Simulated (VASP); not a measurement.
Wanted: the native input for a VASP 6.6.1 run.

```
Task                   : relaxation of cell and atoms
Functional             : LDA
Potentials or basis    : VASP PAW LDA potentials, release 64 (Al, P)
Cutoff                 : 600 eV
k mesh                 : 6 × 6 × 4
Occupations            : fermi-dirac, width 0.02 eV
Spin                   : no spin polarisation
Dipole correction      : no
Further INCAR settings : ALGO = Fast; EDIFF = 1e-07; IBRION = 2; EDIFFG = -0.005; NSW = 80; ISIF = 3
```

The structure of AlP lies in POSCAR:

```
AlP
1.0
    4.0861527682      0.0000000000      0.0000000000
   -2.0430763841      3.5387121010      0.0000000000
    0.0000000000      0.0000000000      5.5019671630
Al P
2 2
Direct
    0.3333333333      0.6666666667      0.2500000000
    0.6666666667      0.3333333333      0.7500000000
    0.6666666667      0.3333333333      0.2500000000
    0.3333333333      0.6666666667      0.7500000000
```

The cell was built by a generator and needn't be a form met in nature.

The input as run:

INCAR

```
SYSTEM = AlP
ALGO = Fast
EDIFF = 1E-7
EDIFFG = -0.005
ENCUT = 600
IBRION = 2
ISIF = 3
ISMEAR = -1
LASPH = .TRUE.
LCHARG = .FALSE.
LREAL = .FALSE.
LWAVE = .FALSE.
NELM = 100
NSW = 80
PREC = Accurate
SIGMA = 0.02
```

KPOINTS

```
k-points
0
G
  6 6 4
  0 0 0
```

Potentials or basis: VASP PAW LDA potentials, release 64 (Al, P).

The run is started by

```sh
$ cat potpaw_LDA.64/Al/POTCAR potpaw_LDA.64/P/POTCAR > POTCAR
$ mpirun -np 1 vasp_std > vasp.out
```

Results of the run:

```
Relaxed volume                         : 19.08 Å³/atom
Relaxed cell                           : a = 4.038 Å, b = 4.038 Å, c = 5.405 Å, α = 90.00°, β = 90.00°, γ = 120.00°
Space group after relaxing (to 0.05 Å) : P6_3/mmc (No. 194)
Energy gained by relaxing              : 8.6 meV/atom
Ionic steps                            : 5
Pressure after relaxing                : 0.0 GPa
Band gap on the k mesh                 : none (metal or under the smearing width)
```

It took 83 s on 1 thread of Intel(R) Xeon(R) Platinum 8488C (Sapphire Rapids) (shared host), peak memory 0.2 GiB.
